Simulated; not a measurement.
**Notes on KCl**

```
CELL_PARAMETERS angstrom
-3.33550 0.01109 3.34692
3.33345 0.00324 3.34487
-0.00784 6.67997 0.01433
ATOMIC_POSITIONS crystal
K 0.99322 0.02847 0.99578
K 0.47525 0.44169 0.50714
Cl 0.05199 0.04435 0.49659
Cl 0.45698 0.54419 0.98984
```

The numbers come from plane-wave PAW DFT: r2SCAN, no spin polarisation, 500 eV, 4×4×3 (shifted by 0, 0.5, 0 steps) k points, fermi-dirac occupations (width 0.1 eV). Nothing was relaxed.

**Electronic structure.** The gap on the k mesh is 5.49 eV; the mesh may miss the band edges, so the true gap of this level can be smaller.
**Forces.** The largest is on K2: 0.90 eV/Å, components (0.08, -0.04, 0.89). It makes 172° with the line to a nearest neighbour, Cl3 at 2.75 Å, pointing away from it.
**Band edges.** Within 0.7 eV of the edges, the states project mainly on Cl p (97 %) below the gap and on K s (81 %) above it.
**Charges.** Bader charges in e: K +0.87, Cl -0.87. In the mean K gives up most and Cl takes most.

Origin: a known structure type with other elements, at an estimated volume, so it need not be a known compound. Caveats: an odd or shifted mesh can miss the band edges, so this level's true gap may be smaller.

Run time, from a saved density: 46 s on 1 thread of Intel(R) Xeon(R) Platinum 8375C CPU @ 2.90GHz (Ice Lake), on a shared host, peak memory 0.65 GiB. The time holds forces, stress, Bader, DOS, ELF.
